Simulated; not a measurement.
**Cu2O: how the settings move a single-point run**

Question: which choices in the input matter for Cu2O? The cell is built on a prototype (antifluorite) and needn't be the phase found in nature.

Program: an electronic-structure code. Level of theory: reference: DFT, HSE06, plane waves, PAW. These are calculated values, not measurements.

4 further runs of the same task are left out: 4 that didn't finish.

### Step 1. The structure to begin with

The structure is cubic, space group Fm-3m (No. 225). The conventional cell has a = 5.093 Å, b = 5.093 Å, c = 5.093 Å, α = 90.00°, β = 90.00°, γ = 90.00°. O (site symmetry m-3m) is surrounded by 8 Cu at 2.21 Å. Cu (site symmetry -43m) is surrounded by 4 O at 2.21 Å.

Structure file:

```cif
data_structure
_symmetry_space_group_name_H-M 'P 1'
_symmetry_Int_Tables_number 1
_cell_length_a 3.6010
_cell_length_b 3.6010
_cell_length_c 3.6010
_cell_angle_alpha 60.000
_cell_angle_beta 60.000
_cell_angle_gamma 60.000
_cell_volume 33.02
loop_
_atom_site_label
_atom_site_type_symbol
_atom_site_fract_x
_atom_site_fract_y
_atom_site_fract_z
_atom_site_occupancy
O1 O 0.00000 0.00000 0.00000 1
Cu1 Cu 0.25000 0.25000 0.25000 1
Cu2 Cu 0.75000 0.75000 0.75000 1
```

### Step 2. The reference run

Input file input.yaml:

```yaml
crystal:
  lattice:
    - [0.0, 2.5462829316, 2.5462829316]
    - [2.5462829316, 0.0, 2.5462829316]
    - [2.5462829316, 2.5462829316, 0.0]
  atoms:
    - { symbol: O, position: [0.0, 0.0, 0.0] }
    - { symbol: Cu, position: [0.25, 0.25, 0.25] }
    - { symbol: Cu, position: [0.75, 0.75, 0.75] }
kpoints:
  mp_grid: { grid: [4, 4, 4] }
hamiltonian:
  xc: hse06
scf:
  occupations: { method: fermi_dirac, width: 0.02 }
  n_extra_bands: 4
output:
  forces: true
  stress: true
  eigenvalues: true
```

Command:

```sh
$ dft run input.yaml --threads 4 --pin off --max-ram 3686MiB --backend cpu --events-out ev --progress --plain --runs-dir out
```

The program printed, shortened:

```text
Warning: output.stress: scf.convergence.dr2_threshold = 1e-7 eV (the SCF's general default) is looser than the 3e-10 eV advised for a printed stress (1e-10 eV for each atom of the cell: 3). What an SCF threshold leaves in a stress goes as its square root, and in the free energy as the [...]
Warning: output.stress: scf.exx.energy_threshold = 1e-6 eV is looser than the 3e-8 eV advised for a stress under a hybrid functional (1e-8 eV for each atom of the cell: 3). Every SCF of the exchange loop can meet its threshold on dr2 while the loop round them stops early: no threshold on [...]
Warning: RAYON_NUM_THREADS=4 ignored (pool sized by the plan → 4); use --threads N
scf.n_extra_bands = 4 over 22 filled bands (N_el = 44.0): the run solves 26 bands
[...]
Pseudopotentials: kind: paw
Pseudopotential: O, paw, valence charge 6, recommended cutoff 420 eV (normal), O.paw
Pseudopotential: Cu, paw, valence charge 19, recommended cutoff 420 eV (normal), Cu.paw
Functional definition: HSE06
[...]
Crystal: 3 atoms, lattice volume = 33.018 Å³
Basis set: ecut = 420 eV, 645 PW (Γ), exchange–correlation on 50×50×50 points (8 copies of the dense FFT grid, shifted against one another)
Bands: 26, of which v1, the nominal top of the filled ones, is band 22 counted from 1 (21 counted from 0)
Symmetry: 48 space group operations
Space group: Fm-3m (ITA 225), of the structure as read, at distance tolerance 3.2e-5 Å
k-points: 8 of 64
[...]
SCF iter   1: F=—  HF=-13814.835949 eV  |F-HF|=—  |Δ(HF+E_count)|=         —  Δρ=3.41e-3  dr2=3.17e-3  ethr=1.77e-3  ⟨swp⟩=6.6  Hψ=850  notcnv=0
[...]
Frozen-core exchange: fock
[...]
hybrid outer 1: dexx = +7.914e-2 eV, tail = 4.84e-2 eV
[...]
Frozen-core exchange: fock
[...]
SCF 3 stopped early in 3 iterations: F = -13812.815213 eV  dr2 = 1.93e-4
hybrid outer 2: dexx = +1.718e-3 eV, tail = 4.53e-4 eV, Δε = 4.55e-1 eV (about 7.69e-2 eV left of the loop's levels)
[...]
Frozen-core exchange: fock
[...]
SCF iter   8: F=-13812.815305 eV  HF=-13812.815305 eV  |F-HF|=8.95e-10  |Δ(HF+E_count)|=   1.24e-8  Δρ=2.19e-6  dr2=1.91e-9  ethr=3.82e-12  ⟨swp⟩=4.0  Hψ=575  notcnv=0
[...]
hybrid outer 3: dexx = +7.156e-6 eV, tail = 3.62e-8 eV, Δε = 1.30e-2 eV (about 2.19e-4 eV left of the loop's levels)
hybrid SCF converged: 3 outer / 19 inner (+11 warm-up), last move |dexx| = 7.16e-6 eV, tail = 3.62e-8 eV
Stability not checked: this state was not tested for a lower state beside it, because the functional holds exact exchange (a hybrid, or Hartree-Fock), whose exchange loop this test does not read (fock_operator; see scf.lower_state_search)
Free energy (F): -13812.815304 eV
Frozen-core exchange: fock
[...]
E sigma→0 (E₀):  -13812.814004 eV
Entropy (-TS):   -0.002601 eV (-0.867 meV/atom)
Fermi energy:    12.176935 eV
[...]
--- Forces (eV/Å), atoms counted from 1 ---
  atom   1  O     -0.00000000     0.00000000     0.00000000
  atom   2  Cu     0.00000000    -0.00000000     0.00000000
  atom   3  Cu     0.00000000    -0.00000000     0.00000000
[...]
--- Stress (GPa, compression-positive) ---
        2.371631       0.000000      -0.000000
        0.000000       2.371631      -0.000000
       -0.000000      -0.000000       2.371631
  P = ⅓ Tr σ = 2.3716 GPa (23.716 kbar)
--- Band table (eV; the first three rows and the last of 8) ---
  k-point 0: bands = ["-103.9669", "-103.9491", "-59.8668", "-59.8668", "-59.8668", "-59.8059", "-59.8059", "-59.8059", "-8.5069", "6.3342", "6.3342", "6.3342", "8.7393", "8.7393", "10.1126", "10.9189", "10.9189", "10.9189", "11.5616", "11.5616", "12.1304", "12.1304", "12.1304", [...]
[...]
```

It took 5.7 s on 4 threads of an x86-64 CPU, shared host; peak memory 0.61 GiB.

### Step 3. Changing settings: exchange pbe, correlation pbe, coeff 0.15

Changes to input.yaml since step 2:

```diff
@@ -12,3 +12,3 @@
 hamiltonian:
-  xc: hse06
+  xc: { exchange: pbe, correlation: pbe, exx: { coeff: 0.15 } }
 scf:
```

Command:

```sh
$ dft run input.yaml --threads 4 --pin off --max-ram 3686MiB --backend cpu --events-out ev --progress --plain --runs-dir out
```

The program printed, shortened:

```text
Warning: output.stress: scf.convergence.dr2_threshold = 1e-7 eV (the SCF's general default) is looser than the 3e-10 eV advised for a printed stress (1e-10 eV for each atom of the cell: 3). What an SCF threshold leaves in a stress goes as its square root, and in the free energy as the [...]
Warning: output.stress: scf.exx.energy_threshold = 1e-6 eV is looser than the 3e-8 eV advised for a stress under a hybrid functional (1e-8 eV for each atom of the cell: 3). Every SCF of the exchange loop can meet its threshold on dr2 while the loop round them stops early: no threshold on [...]
Warning: RAYON_NUM_THREADS=4 ignored (pool sized by the plan → 4); use --threads N
scf.n_extra_bands = 4 over 22 filled bands (N_el = 44.0): the run solves 26 bands
[...]
Pseudopotentials: kind: paw
Pseudopotential: O, paw, valence charge 6, recommended cutoff 420 eV (normal), O.paw
Pseudopotential: Cu, paw, valence charge 19, recommended cutoff 420 eV (normal), Cu.paw
Functional definition: unnamed
[...]
Crystal: 3 atoms, lattice volume = 33.018 Å³
Basis set: ecut = 420 eV, 645 PW (Γ), exchange–correlation on 50×50×50 points (8 copies of the dense FFT grid, shifted against one another)
[...]
exact exchange: an outer loop of this run ended on a state whose frontier levels can be filled otherwise, and a further loop was made from that state with electrons moved between them. It converged no lower than the two loops' stops tell apart, in 9 SCF iterations, so its state is not used
hybrid SCF converged: 4 outer / 24 inner (+11 warm-up), last move |dexx| = 6.11e-9 eV, tail = 1.63e-8 eV
Stability not checked: this state was not tested for a lower state beside it, because the functional holds exact exchange (a hybrid, or Hartree-Fock), whose exchange loop this test does not read (fock_operator; see scf.lower_state_search)
Free energy (F): -13813.678006 eV
Frozen-core exchange: fock
[...]
E sigma→0 (E₀):  -13813.676866 eV
Entropy (-TS):   -0.002279 eV (-0.760 meV/atom)
Fermi energy:    12.494550 eV
[...]
--- Forces (eV/Å), atoms counted from 1 ---
  atom   1  O     -0.00000000     0.00000000     0.00000000
  atom   2  Cu     0.00000000    -0.00000000     0.00000000
  atom   3  Cu     0.00000000     0.00000000     0.00000000
[...]
--- Stress (GPa, compression-positive) ---
        3.728155      -0.000000      -0.000000
       -0.000000       3.728155      -0.000000
        0.000000      -0.000000       3.728155
  P = ⅓ Tr σ = 3.7282 GPa (37.282 kbar)
--- Band table (eV; the first three rows and the last of 8) ---
[... band rows left out ...]
[...]
```

Wall time 14 s (4 threads of an x86-64 CPU, shared host); peak memory 0.61 GiB.

Total energies don't compare across a change of functional; the pressure goes from 2.4 to 3.7 GPa. At this fixed cell a higher pressure means that this functional prefers a larger volume than the reference. Cost: 44 SCF cycles against 30, 14 s against 5.7 s.

### Step 4. Variant: singularity none

Changes to input.yaml since step 2:

```diff
@@ -16,2 +16,3 @@
   n_extra_bands: 4
+  exx: { singularity: none }
 output:
```

Command:

```sh
$ dft run input.yaml --threads 4 --pin off --max-ram 3686MiB --backend cpu --events-out ev --progress --plain --runs-dir out
```

The program printed, shortened:

```text
Warning: output.stress: scf.convergence.dr2_threshold = 1e-7 eV (the SCF's general default) is looser than the 3e-10 eV advised for a printed stress (1e-10 eV for each atom of the cell: 3). What an SCF threshold leaves in a stress goes as its square root, and in the free energy as the [...]
Warning: output.stress: scf.exx.energy_threshold = 1e-6 eV is looser than the 3e-8 eV advised for a stress under a hybrid functional (1e-8 eV for each atom of the cell: 3). Every SCF of the exchange loop can meet its threshold on dr2 while the loop round them stops early: no threshold on [...]
Warning: RAYON_NUM_THREADS=4 ignored (pool sized by the plan → 4); use --threads N
scf.n_extra_bands = 4 over 22 filled bands (N_el = 44.0): the run solves 26 bands
[...]
Pseudopotentials: kind: paw
Pseudopotential: O, paw, valence charge 6, recommended cutoff 420 eV (normal), O.paw
Pseudopotential: Cu, paw, valence charge 19, recommended cutoff 420 eV (normal), Cu.paw
Functional definition: HSE06
[...]
Crystal: 3 atoms, lattice volume = 33.018 Å³
Basis set: ecut = 420 eV, 645 PW (Γ), exchange–correlation on 50×50×50 points (8 copies of the dense FFT grid, shifted against one another)
[...]
Frozen-core exchange: fock
[...]
SCF iter   9: F=-13812.817235 eV  HF=-13812.817235 eV  |F-HF|=1.96e-10  |Δ(HF+E_count)|=   1.12e-8  Δρ=8.07e-7  dr2=7.55e-10  ethr=2.85e-12  ⟨swp⟩=4.1  Hψ=666  notcnv=0
[...]
hybrid outer 3: dexx = +7.224e-6 eV, tail = 3.39e-8 eV, Δε = 1.31e-2 eV (about 2.13e-4 eV left of the loop's levels)
hybrid SCF converged: 3 outer / 20 inner (+11 warm-up), last move |dexx| = 7.22e-6 eV, tail = 3.39e-8 eV
Stability not checked: this state was not tested for a lower state beside it, because the functional holds exact exchange (a hybrid, or Hartree-Fock), whose exchange loop this test does not read (fock_operator; see scf.lower_state_search)
Free energy (F): -13812.817234 eV
Frozen-core exchange: fock
[...]
E sigma→0 (E₀):  -13812.815934 eV
Entropy (-TS):   -0.002600 eV (-0.867 meV/atom)
Fermi energy:    12.176531 eV
[...]
--- Forces (eV/Å), atoms counted from 1 ---
  atom   1  O     -0.00000000     0.00000000    -0.00000000
  atom   2  Cu     0.00000000     0.00000000     0.00000000
  atom   3  Cu     0.00000000     0.00000000     0.00000000
[...]
--- Stress (GPa, compression-positive) ---
        2.312580       0.000000       0.000000
       -0.000000       2.312580       0.000000
       -0.000000       0.000000       2.312580
  P = ⅓ Tr σ = 2.3126 GPa (23.126 kbar)
--- Band table (eV; the first three rows and the last of 8) ---
[... band rows left out ...]
[...]
```

It took 5.3 s on 4 threads of an x86-64 CPU, shared host; peak memory 0.62 GiB.

The run with the changed singularity converges; its total energy is not set against the reference here. Cost: 31 SCF cycles against 30.

### Step 5. Variant: exchange pbe, correlation pbe, coeff 0.35, omega 0.1

Changes to input.yaml since step 2:

```diff
@@ -12,3 +12,3 @@
 hamiltonian:
-  xc: hse06
+  xc: { exchange: pbe, correlation: pbe, exx: { coeff: 0.35, omega: 0.1 } }
 scf:
```

Command:

```sh
$ dft run input.yaml --threads 4 --pin off --max-ram 3686MiB --backend cpu --events-out ev --progress --plain --runs-dir out
```

The program printed, shortened:

```text
Warning: output.stress: scf.convergence.dr2_threshold = 1e-7 eV (the SCF's general default) is looser than the 3e-10 eV advised for a printed stress (1e-10 eV for each atom of the cell: 3). What an SCF threshold leaves in a stress goes as its square root, and in the free energy as the [...]
Warning: output.stress: scf.exx.energy_threshold = 1e-6 eV is looser than the 3e-8 eV advised for a stress under a hybrid functional (1e-8 eV for each atom of the cell: 3). Every SCF of the exchange loop can meet its threshold on dr2 while the loop round them stops early: no threshold on [...]
Warning: RAYON_NUM_THREADS=4 ignored (pool sized by the plan → 4); use --threads N
scf.n_extra_bands = 4 over 22 filled bands (N_el = 44.0): the run solves 26 bands
[...]
Pseudopotentials: kind: paw
Pseudopotential: O, paw, valence charge 6, recommended cutoff 420 eV (normal), O.paw
Pseudopotential: Cu, paw, valence charge 19, recommended cutoff 420 eV (normal), Cu.paw
Functional definition: unnamed
[...]
Crystal: 3 atoms, lattice volume = 33.018 Å³
Basis set: ecut = 420 eV, 645 PW (Γ), exchange–correlation on 50×50×50 points (8 copies of the dense FFT grid, shifted against one another)
[...]
Frozen-core exchange: fock
[...]
SCF iter   2: F=-13812.288162 eV  HF=-13812.288162 eV  |F-HF|=1.09e-11  |Δ(HF+E_count)|=  3.11e-10  Δρ=4.51e-7  dr2=1.71e-10  ethr=2.10e-12  ⟨swp⟩=4.0  Hψ=602  notcnv=0
[...]
hybrid outer 5: dexx = +9.234e-10 eV, tail = 4.15e-10 eV, Δε = 4.90e-5 eV (about 9.32e-6 eV left of the loop's levels), ΔF = 3.47e-18 eV/Å (tail 2.28e-18)
hybrid SCF converged: 5 outer / 25 inner (+10 warm-up), last move |dexx| = 9.23e-10 eV, tail = 4.15e-10 eV
Stability not checked: this state was not tested for a lower state beside it, because the functional holds exact exchange (a hybrid, or Hartree-Fock), whose exchange loop this test does not read (fock_operator; see scf.lower_state_search)
Free energy (F): -13812.288162 eV
Frozen-core exchange: fock
[...]
E sigma→0 (E₀):  -13812.287560 eV
Entropy (-TS):   -0.001205 eV (-0.402 meV/atom)
Fermi energy:    11.467266 eV
[...]
--- Forces (eV/Å), atoms counted from 1 ---
  atom   1  O     -0.00000000     0.00000000     0.00000000
  atom   2  Cu    -0.00000000     0.00000000    -0.00000000
  atom   3  Cu    -0.00000000     0.00000000     0.00000000
[...]
--- Stress (GPa, compression-positive) ---
        0.849117       0.000000       0.000000
        0.000000       0.849117      -0.000000
        0.000000      -0.000000       0.849117
  P = ⅓ Tr σ = 0.8491 GPa (8.491 kbar)
--- Band table (eV; the first three rows and the last of 8) ---
[... band rows left out ...]
[...]
```

Run time: 7.3 s. Hardware: 4 threads of an x86-64 CPU, shared host; peak memory 0.61 GiB.

A change of functional puts the total energy on another scale; the pressure goes from 2.4 to 0.8 GPa. At this fixed cell a lower pressure means that this functional prefers a smaller volume than the reference.

### Step 6. Comparison

```tsv
run	ending	energy change	pressure (GPa)	gap (eV)	force (eV/Å)	cycles	time
reference	converged	-	2.4	0.00	0.00	30	5.7 s
1: exchange pbe, correlation pbe, coeff 0.15	converged	not comparable	3.7	0.00	0.00	44	14 s
2: singularity none	converged	-	2.3	0.00	0.00	31	5.3 s
3: exchange pbe, correlation pbe, coeff 0.35, omega 0.1	converged	not comparable	0.8	0.00	0.00	35	7.3 s
```

Residual by cycle in the longest SCF loop of each run; runs are numbered as in the table. The quantity is the density residual dr2, in eV.

```tsv
cycle	reference	run 1	run 2	run 3
1	0.00317	0.00343	0.00317	0.0029
2	0.00195	0.00293	0.00195	0.0011
3	4.5e-4	5.5e-4	4.5e-4	5.5e-4
4	7.5e-5	7.4e-5	7.5e-5	1.4e-4
5	9.2e-6	8.7e-6	9.2e-6	9.3e-6
6	1.2e-5	1.3e-5	1.2e-5	1.3e-5
7	2.6e-7	3.0e-7	2.6e-7	6.4e-7
8	3.1e-7	3.1e-7	3.1e-7	1.3e-7
9	1.9e-8	2.9e-8	1.9e-8	5.9e-9
10	2.4e-9	2.7e-9	2.4e-9	5.2e-10
11	1.1e-10	1.5e-10	1.1e-10	-
```

What this shows: Of the variants the dearest is «exchange pbe, correlation pbe, coeff 0.15» (14 s), the cheapest «singularity none» (5.3 s), on a shared host.
